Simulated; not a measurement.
Is this InP structure a true minimum?

The structure comes from a generated guess, relaxed at this level; another structure or a mixture of phases may lie lower.

Theory: DFT PBE+D3(BJ), scalar-relativistic, plane waves, PAW. Settings: cutoff 420 eV, Γ-centred mesh 12×12×6 on the computed 4-atom cell, Gaussian smearing of 0.02 eV; no spin polarisation.

The cell below (4 atoms, space group P-6m2 (No. 187)) is relaxed within its symmetry.

```
In P
1.0
     4.13039    0.00000    0.00000
    -2.06520    3.57702    0.00000
     0.00000    0.00000    6.95821
In P
2 2
Direct
  0.33333 0.66667 0.20073
  0.33333 0.66667 0.79927
  0.00000 0.00000 0.34060
  0.00000 0.00000 0.65940
```

For the test a repeat of it with 8 atoms (edges 4.13, 6.96, 7.15 Å) was strained at random (σ = 1.5 % a component), the atoms were moved at random (σ = 0.10 Å), and all was relaxed again on a coarse 4×2×2 mesh (in the run’s order of axes) with 0.10 eV smearing, with no symmetry imposed.

Task: What happens?

Result: It returns, within 1 meV/atom of the unmoved cell on that mesh and with the same symmetry when read at 0.1 Å (C2 at 0.01 Å, so small strains and shifts remain). No instability shows in this cell; modes of other wave vectors, which need another repeat, aren't tested.

Wall times, where recorded: PBE+D3(BJ) single point (8 atoms), 7.8 s; PBE+D3(BJ) cell relaxation (2 runs, 4 to 8 atoms), 59 to 67 s each. They ran on one thread of Arm Neoverse V1. The times give a sense of scale, and aren't a controlled comparison. The hosts were shared, and the program was a development build.
